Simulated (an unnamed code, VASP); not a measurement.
**ZnS2: VASP beside the unnamed code**

The input INCAR:

```
ALGO = Normal
EDIFF = 1E-7
ENCUT = 520
GGA = PE
ISIF = 2
ISMEAR = 0
LASPH = T
LCHARG = F
LREAL = F
LWAVE = F
NBANDS = 19
NELM = 60
PREC = Accurate
SIGMA = 0.1
```

The input KPOINTS:

```
k-points
0
Gamma
  6 6 4
```

POSCAR

```
ZnS2
1.0
    4.0475022900      0.0000000000      0.0000000000
   -2.0237511500      3.5052398100      0.0000000000
    0.0000000000      0.0000000000      5.0812570000
Zn S
1 2
Direct
    0.0000000000      0.0000000000      0.5000000000
    0.3333333300      0.6666666700      0.5000000000
    0.6666666700      0.3333333300      0.5000000000
```

Input for the unnamed code:

```yaml
crystal:
  lattice:
    - [4.04750229, 0.0, 0.0]
    - [-2.02375115, 3.50523981, 0.0]
    - [0.0, 0.0, 5.081257]
  atoms:
    - { symbol: Zn, position: [0.0, 0.0, 0.5] }
    - { symbol: S, position: [0.33333333, 0.66666667, 0.5] }
    - { symbol: S, position: [0.66666667, 0.33333333, 0.5] }
basis:
  ecutwfc: 420
kpoints:
  mp_grid: { grid: [6, 6, 4] }
hamiltonian:
  xc: pbe
scf:
  occupations: { method: gaussian, width: 0.1 }
  lower_state_search: "off"
output:
  forces: true
  stress: true
  eigenvalues: true
```

Alike in both runs: task single point; functional PBE; k mesh 6 × 6 × 4; occupations gaussian, width 0.1 eV; no spin polarisation.

|  | VASP | unnamed code |
| --- | --- | --- |
| version | VASP 6.6.1 | unnamed code |
| potentials or method | VASP PAW PBE potentials, release 64 (Zn, S) | scalar-relativistic, plane waves, PAW |
| plane-wave cutoff (eV) | 520 | 420 |
| valence electrons in the cell | 24 | 24 |

The unnamed code gave:

- gap on the k mesh at the Fermi level (eV): none
- pressure (GPa): 19.9
- largest component of the traceless stress (GPa): 19.89

Task: Which values does VASP return?

Result: gap on the k mesh at the Fermi level (eV): none; pressure (GPa): 20.0; largest component of the traceless stress (GPa): 20.06.

A gap of «none» marks a metal or a gap that the smearing closes.

Caveats: so large a pressure means that the cell lies far from this level's equilibrium, or that cutoff or potentials fall short (VASP).

Time and hardware:

|  | VASP | unnamed code |
| --- | --- | --- |
| wall time | not given | 1.8 s |
| run on | 1 core | 1 thread |
| processor | AMD EPYC 9R45 (Zen 5) | Arm Neoverse V1 |
| launch command | `mpirun -np 1 vasp_std > vasp.out` | `dft run input.yaml --threads 1 --pin off --max-ram 2560MiB --backend cpu --events-out ev --progress --plain --runs-dir out` |

Each run was timed once on a host shared with other jobs, which can slow it. A run may also have computed things that aren't shown. The unnamed code was a development build. These times show the scale of the cost.
